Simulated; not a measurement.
Method: DFT PBE, scalar-relativistic, plane waves, PAW. Settings: cutoff 420 eV, Γ-centred meshes spaced at most about 0.3 Å⁻¹, and about 0.25 Å⁻¹ or finer for metals (2π included), Gaussian smearing. No spin polarisation in the final relaxations.

These are static total energies at zero pressure. All come from trial cells, and lower structures may exist.

Question: These unrelaxed guesses for Ta₂H₃ are each relaxed within their symmetry. Order them by the energy at which they end, lowest first.
1.

```cif
data_structure
_symmetry_space_group_name_H-M 'Pm-3m'
_symmetry_Int_Tables_number 221
_cell_length_a 3.9850
_cell_length_b 3.9850
_cell_length_c 3.9850
_cell_angle_alpha 90.000
_cell_angle_beta 90.000
_cell_angle_gamma 90.000
_cell_volume 63.28
loop_
_atom_site_label
_atom_site_type_symbol
_atom_site_symmetry_multiplicity
_atom_site_Wyckoff_symbol
_atom_site_fract_x
_atom_site_fract_y
_atom_site_fract_z
_atom_site_occupancy
Ta1 Ta 1 b 0.50000 0.50000 0.50000 1
Ta2 Ta 1 a 0.00000 0.00000 0.00000 1
H1 H 3 d 0.50000 0.00000 0.00000 1
```

2.

```cif
data_structure
_symmetry_space_group_name_H-M 'P6/mmm'
_symmetry_Int_Tables_number 191
_cell_length_a 3.5856
_cell_length_b 3.5856
_cell_length_c 6.1972
_cell_angle_alpha 90.000
_cell_angle_beta 90.000
_cell_angle_gamma 120.000
_cell_volume 69.00
loop_
_atom_site_label
_atom_site_type_symbol
_atom_site_symmetry_multiplicity
_atom_site_Wyckoff_symbol
_atom_site_fract_x
_atom_site_fract_y
_atom_site_fract_z
_atom_site_occupancy
Ta1 Ta 2 e 0.00000 0.00000 0.27563 1
H1 H 1 b 0.00000 0.00000 0.50000 1
H2 H 2 c 0.33333 0.66667 0.00000 1
```

3.

```cif
data_structure
_symmetry_space_group_name_H-M 'R32:H'
_symmetry_Int_Tables_number 155
_cell_length_a 5.1178
_cell_length_b 5.1178
_cell_length_c 6.3565
_cell_angle_alpha 90.000
_cell_angle_beta 90.000
_cell_angle_gamma 120.000
_cell_volume 144.18
loop_
_atom_site_label
_atom_site_type_symbol
_atom_site_symmetry_multiplicity
_atom_site_Wyckoff_symbol
_atom_site_fract_x
_atom_site_fract_y
_atom_site_fract_z
_atom_site_occupancy
Ta1 Ta 6 c 0.33333 0.66667 0.92071 1
H1 H 9 e 0.07854 0.66667 0.16667 1
```

4.

```cif
data_structure
_symmetry_space_group_name_H-M 'C2/m'
_symmetry_Int_Tables_number 12
_cell_length_a 5.1482
_cell_length_b 2.9741
_cell_length_c 7.3760
_cell_angle_alpha 90.000
_cell_angle_beta 90.165
_cell_angle_gamma 90.000
_cell_volume 112.93
loop_
_atom_site_label
_atom_site_type_symbol
_atom_site_symmetry_multiplicity
_atom_site_Wyckoff_symbol
_atom_site_fract_x
_atom_site_fract_y
_atom_site_fract_z
_atom_site_occupancy
Ta1 Ta 4 i 0.66685 0.00000 0.31037 1
H1 H 2 c 0.00000 0.00000 0.50000 1
H2 H 4 i 0.66820 0.00000 0.82365 1
```

Answer: 4 (ends in C2/m, 0 meV/atom), 3 (ends in R32, 61 meV/atom), 1 (ends in Pm-3m, 0.40 eV/atom), 2 (ends in P6/mmm, 0.72 eV/atom).

These runs have no spin–orbit coupling, which can matter for Ta. With hydrogen, zero-point motion can shift such differences by 10 meV/atom or more. A magnetic state wasn't ruled out in cells without spin, among them C2/m, R32, Pm-3m, P6/mmm. With atoms moved at random, C2/m came back. Other cells relaxed within their symmetry can be saddle points. Some candidate types were left out of the draw beforehand, so a known form may be missing.

Run times: 4 of the runs behind this (PBE cell relaxation; inputs of 5 atoms) took 11 s to 2.5 min of wall time each, on one thread of Arm Neoverse V1. Launch command: `dft run input.yaml --threads 1 --pin off --max-ram 2560MiB --backend cpu --events-out ev --progress --plain --runs-dir out`. The hosts were shared, and the program was a development build.
